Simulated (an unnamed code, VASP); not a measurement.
One calculation of HRh, two programs

```
CELL_PARAMETERS angstrom
2.61410 0.00000 0.00000
0.00000 2.61410 0.00000
0.00000 0.00000 2.61410
ATOMIC_POSITIONS crystal
H 0.50000 0.50000 0.50000
Rh 0.00000 0.00000 0.00000
```

Change from the starting cell: species swapped into the AlCo type (Pm-3m, No. 221).

Alike in both runs: functional PBE; k mesh 20 × 20 × 20; occupations gaussian, width 0.1 eV; no spin polarisation.

The unnamed code relaxed the structure, and its values are those at the end. VASP's run is a single point on that final structure, the one shown.

```csv
,VASP,unnamed code
version,VASP 6.6.1,unnamed code
potentials or method,"VASP PAW PBE potentials, release 64 (H, Rh_pv)","scalar-relativistic, plane waves, PAW"
plane-wave cutoff (eV),520,420
valence electrons in the cell,16,18
```

|  | VASP | unnamed code | unnamed code less VASP |
| --- | --- | --- | --- |
| gap on the k mesh at the Fermi level (eV) | none | none | - |
| pressure (GPa) | 0.0 | 0.0 | +0.02 |

A gap of «none» marks a metal or a gap that the smearing closes. With one functional, cell and mesh, what is left measures potentials, basis and numerics. The two sets of potentials don't hold the same shells in valence.

Run times:

|  | unnamed code | VASP |
| --- | --- | --- |
| wall time | 17 s | not given |
| run on | 1 thread | 1 core |
| processor | AMD EPYC 7R13 (Zen 3) | Intel Xeon 6975P-C (Granite Rapids) |
| launch command | `dft run input.yaml --threads 1 --pin off --max-ram 2048MiB --backend cpu --events-out ev --progress --plain --runs-dir out` | `mpirun -np 1 vasp_std > vasp.out` |

Each time is that of a single run on a shared host, so it is rough. The unnamed code's time covers its whole relaxation, of 5 steps. The unnamed code was a development build. These times show the scale of the cost.
